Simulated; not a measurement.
SnS:

```
Sn S
1.0
     3.66318    0.00000    0.00000
     0.00000    3.66318    0.00000
     0.00000    0.00000    3.66318
Sn S
1 1
Direct
  0.00000 0.00000 0.00000
  0.50000 0.50000 0.50000
```

The cell was built by a generator and needn't be a form met in nature.

* Program: an electronic-structure code
* Task: relaxation of cell and atoms
* Functional: PBEsol
* Dispersion: D3(BJ)
* Potentials or basis: built-in PAW
* Cutoff: 420 eV (not typed: the program's choice for these potentials)
* k mesh: 7 × 7 × 7
* Occupations: fermi-dirac, width 0.05 eV
* Spin: no spin polarisation

At the start: volume 24.58 Å³/atom.

Problem. Where does the relaxation end?

Solution. It ends after 5 steps and the volume is 20.28 Å³/atom (-17.5 %); space group Pm-3m (No. 221, to 0.05 Å).

Step by step:
| step | energy change (eV) | largest force (eV/Å) | volume (Å³) |
| --- | --- | --- | --- |
| 1 | 0.0000 | 0.0000 | 49.16 |
| 2 | -0.2801 | 0.0000 | 42.31 |
| 3 | -0.2946 | 0.0000 | 40.13 |
| 4 | -0.2954 | 0.0000 | 40.57 |
| 5 | -0.2942 | 0.0000 | 40.57 |

Final structure:
```cif
data_structure
_symmetry_space_group_name_H-M 'P 1'
_symmetry_Int_Tables_number 1
_cell_length_a 3.4360
_cell_length_b 3.4360
_cell_length_c 3.4360
_cell_angle_alpha 90.000
_cell_angle_beta 90.000
_cell_angle_gamma 90.000
_cell_volume 40.57
loop_
_atom_site_label
_atom_site_type_symbol
_atom_site_fract_x
_atom_site_fract_y
_atom_site_fract_z
_atom_site_occupancy
Sn1 Sn 0.00000 0.00000 0.00000 1
S1 S 0.50000 0.50000 0.50000 1
```

Caveat: the volume moved by over 15 %; the plane-wave basis is chosen anew once the cell has moved, so the energies of steps on either side of that aren't comparable; pairwise dispersion overbinds metals, which lowers pressure and volume; the PAW data sets come from PBE, with cores solved anew for the run's functional, which leaves a small shift of forces and pressure.

The PBEsol+D3(BJ) cell relaxation behind this (2 atoms in its input) took 3.1 s on 2 threads of Arm Neoverse V1, with a peak memory of 0.3 GiB. Command: `dft run input.yaml --threads 2 --pin off --max-ram 5632MiB --backend cpu --events-out ev --progress --plain --runs-dir out`. The host was shared, so the time is rough. The program was a development build.
